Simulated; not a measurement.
A 5-atom cell of CaTiO₃ built on the cubic perovskite structure (relaxed group Pm-3m) at its r2SCAN geometry, run at 3 levels of theory. These are computed values for a spin-unpolarised cell that may be hypothetical; none is a measurement.

The r2SCAN input:
```yaml
crystal:
  lattice:
    - [3.852019307, 0.0, 0.0]
    - [0.0, 3.852019307, 0.0]
    - [0.0, 0.0, 3.852019307]
  atoms:
    - { symbol: Ca, position: [0.0, 0.0, 0.0] }
    - { symbol: Ti, position: [0.5, 0.5, 0.5] }
    - { symbol: O, position: [0.5, 0.0, 0.5] }
    - { symbol: O, position: [0.5, 0.5, 0.0] }
    - { symbol: O, position: [0.0, 0.5, 0.5] }
kpoints:
  mp_grid: { grid: [6, 6, 6] }
  band_path:
    path: [[0.0, 0.0, 0.0], [0.0, 0.5, 0.0], [0.5, 0.5, 0.0], [0.5, 0.5, 0.5]]
    npoints: 1
hamiltonian:
  xc: r2scan
scf:
  occupations: { method: fixed }
  n_extra_bands: 5
output:
  forces: true
  stress: true
  eigenvalues: true
```

Main results, then, where recorded, the levels near the gap in eV from the Fermi energy (columns number the bands from 0), one row a point of the path (Γ, X, M, R):
```
Crystal: 5 atoms, lattice volume = 57.156 Å³
Symmetry: 48 space group operations
Space group: Pm-3m (ITA 221)
```
```
Basis set: ecut = 500 eV, 1419 PW (Γ)
k-points: 20 of 216
SCF converged after 7 iterations
Free energy (F): -6040.913346 eV
Fermi energy:    9.128673 eV
--- Stress (GPa, compression-positive) ---
        0.030803       0.000000       0.000000
        0.000000       0.030803       0.000000
        0.000000       0.000000       0.030803
  P = ⅓ Tr σ = 0.0308 GPa (0.308 kbar)
```
```tsv
band_17	band_18	band_19	band_20	band_21	band_22
-0.471	-0.471	-0.471	2.324	2.324	2.324
-2.031	-0.771	-0.771	2.508	4.342	4.342
-2.015	-1.770	-0.095	4.347	4.347	4.784
0.000	0.000	0.000	5.036	5.036	5.036
```

With r2SCAN the valence top lies at R and the conduction bottom at Γ, 2.32 eV higher; the smallest vertical gap, at Γ, is 2.80 eV.

Task: Another run on the same cell gave
```
Basis set: ecut = 420 eV, 1141 PW (Γ)
k-points: 10 of 64
hybrid outer 1: dexx = +3.491e-2 eV, tail = 1.26e-4 eV
hybrid outer 2: dexx = +2.633e-6 eV, tail = 5.36e-8 eV, Δε = 4.50e-3 eV
hybrid SCF converged: 2 outer / 11 inner (+2 warm-up)
Free energy (F): -6026.749406 eV
Fermi energy:    8.473901 eV
--- Stress (GPa, compression-positive) ---
       -1.395137       0.000000       0.000000
        0.000000      -1.395137       0.000000
        0.000000       0.000000      -1.395137
  P = ⅓ Tr σ = -1.3951 GPa (-13.951 kbar)
```
```tsv
band_17	band_18	band_19	band_20	band_21	band_22
-0.509	-0.509	-0.509	3.395	3.395	3.395
-2.116	-0.828	-0.828	3.607	5.642	5.642
-2.151	-1.981	-0.095	5.657	5.657	6.181
0.000	0.000	0.000	6.456	6.456	6.456
```
Which level of theory and mesh gave it?

Result: It is HSE06, judged by the exchange loop and the size of the gap (a near hybrid could fit too), on 4×4×4; the blocks that differ from the first input, but for the band path:
```yaml
kpoints:
  mp_grid: { grid: [4, 4, 4] }
hamiltonian:
  xc: hse06
```
HSE06 gives an indirect gap of 3.39 eV, from R to Γ; the least direct gap is 3.90 eV at Γ. At this geometry HSE06 finds -1.4 GPa, compression counted positive: its own equilibrium volume is smaller. The stress of a hybrid is loosely converged here.

Task: In the first input these blocks are replaced (the band path and keys that only write files left aside):
```yaml
kpoints:
  mp_grid: { grid: [4, 4, 4] }
hamiltonian:
  xc: pbe0
```
What comes out?

Result:
```
Basis set: ecut = 420 eV, 1141 PW (Γ)
k-points: 10 of 64
Exchange kernel: α = 0.2500, full range, Wigner–Seitz truncation, v(0) = 8136.5401 eV·Å³, q-mesh 4×4×4
hybrid outer 1: dexx = +4.608e-2 eV, tail = 1.13e-4 eV
hybrid outer 2: dexx = +2.961e-6 eV, tail = 7.78e-8 eV, Δε = 3.60e-3 eV
hybrid SCF converged: 2 outer / 11 inner (+2 warm-up)
Free energy (F): -6027.503858 eV
Fermi energy:    8.080090 eV
--- Stress (GPa, compression-positive) ---
       -1.483120       0.000000       0.000000
        0.000000      -1.483120       0.000000
        0.000000       0.000000      -1.483120
  P = ⅓ Tr σ = -1.4831 GPa (-14.831 kbar)
```
```tsv
band_17	band_18	band_19	band_20	band_21	band_22
-0.497	-0.497	-0.497	4.142	4.142	4.142
-2.133	-0.820	-0.820	4.357	6.421	6.421
-2.165	-1.985	-0.100	6.436	6.436	6.959
0.000	0.000	0.000	7.237	7.237	7.237
```
The PBE0 gap is indirect, 4.14 eV (R to Γ), below the direct gap of 4.64 eV at Γ. At this geometry PBE0 finds -1.5 GPa, compression counted positive: its own equilibrium volume is smaller. The stress of a hybrid is loosely converged here.

Small level splittings and stresses of the hybrids carry the error of their coarser meshes.

Totals of different functionals can't be compared.

The meshes of the hybrids are coarse, so their gaps aren't converged to the digits shown.

Wall time of the runs with 5 atoms in the input: PBE band structure, 1.5 s on 2 threads; r2SCAN single point, 2.1 s on 2 threads; PBE relaxation, 4.8 s on 2 threads; r2SCAN relaxation, 5.3 s on 2 threads; PBE0 single point, 12 s on one NVIDIA H100 GPU, with 2 threads; HSE06 single point, 15 s on one NVIDIA H100 GPU, with 2 threads. They ran on 2 threads of AMD EPYC 7R13 (Zen 3), plus one NVIDIA H100 GPU for 2 of the runs. Each time covers all that its run computed. The hosts were shared, so the times are rough. The program was a development build.
